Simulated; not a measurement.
This guess for TiSnS4 is about to be relaxed.

```
CELL_PARAMETERS angstrom
3.54000 0.00000 0.00000
-1.77000 3.06573 0.00000
0.00000 0.00000 11.90000
ATOMIC_POSITIONS crystal
Ti 0.00000 0.00000 0.00000
Sn 0.00000 0.00000 0.50000
S 0.33333 0.66667 0.12000
S 0.66667 0.33333 0.88000
S 0.66667 0.33333 0.37500
S 0.33333 0.66667 0.62500
```

Level of theory: DFT PBE, scalar-relativistic, plane waves, PAW. Cutoff 420 eV, Gaussian smearing, Γ-centred meshes. Cell and atoms relax first on a coarse mesh, the cell is then made exact in the group found at 0.06 to 0.08 Å, and last on a converged mesh; the steps can't lower the symmetry of their start. Collinear spin, starting moments Ti 1.0 μB; the moments died out early, so the last step has no spin.

A guess keeps its type if space group and coordination stay and the shape of the cell changes little (axis ratios within about 15 %, angles within 6°); the volume may change.

Q: Does this structure survive the relaxation?

A: It keeps its type. The symmetry stays P-3m1 (No. 164). The volume per atom grows by 15.6 %, from 21.5 to 24.9 Å³. The shortest distance goes from 2.49 Å (Ti–S) to 2.47 Å (Ti–S). The ratio c/a of the conventional cell changes by a factor of 1.12. Counting neighbours within 15 % of an atom's shortest distance, the start has S 3, Sn 6, Ti 6 and the end S 3, Sn 6, Ti 6.

Energies over the elements count from the elements' standard structures at the same level, with no fitted energy shifts. The references include grey tin.

Q: At what energy does it end?

A: −0.812 eV/atom. A negative formation energy is needed for stability but isn't enough: competing phases decide.

The last run used a 12×12×4 mesh (in the run's order of axes) for its 6-atom cell and Gaussian smearing of 0.02 eV. Weakly bound directions are ill-defined at this level, which has no dispersion term. The reference form of S is held partly by dispersion forces, which this level lacks. A later test with randomly moved atoms ended 1 meV/atom lower, in P-1 at a loose tolerance, which is no clear verdict on its stability.

Run times: of two of the runs behind this (PBE cell relaxation; inputs of 6 atoms), the shorter needed 19 s of wall time and the longer 2 min, on one thread of Intel Xeon Platinum 8488C (Sapphire Rapids). Launch command: `dft run input.yaml --threads 1 --pin off --max-ram 2560MiB --backend cpu --events-out ev --progress --plain --runs-dir out`. The hosts were shared, and the program was a development build.
